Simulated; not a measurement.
Free-standing sheet of NbSeS (a trial structure of the 1H type), relaxed with PBE+D3(BJ):

```
Nb S Se
1.0
     3.37737    0.00000    0.00000
    -1.68868    2.92489    0.00000
     0.00000    0.00000   32.00000
Nb S Se
1 1 1
Direct
  0.00000 0.00000 0.50237
  0.33333 0.66667 0.54948
  0.33333 0.66667 0.44815
```

These are results of DFT PBE+D3(BJ), scalar-relativistic, plane waves, PAW, not measurements. Cutoff 420 eV; k points 15×15×1 on the computed 3-atom cell (Γ-centred); Gaussian smearing, width 0.10 eV; no spin polarisation. No periodic images along c.

```
Band gap on the sampled k points : none (metal)
Work function                    : 5.84 eV (top face), 5.60 eV (bottom face)
```

Q: What does r2SCAN give at the same atoms (15×15×1 mesh, 500 eV)?

A: Band gap on the sampled k points none (metal); work function 5.98 eV (top face), 5.76 eV (bottom face).

Spin polarisation was left out, and a magnetic state may lie lower.

Wall times with 3 atoms in the input: r2SCAN single point, 68 s; PBE+D3(BJ) single point, 1.7 min. They ran on one thread (processor not recorded). This isn't a like-for-like benchmark. The program was a development build.
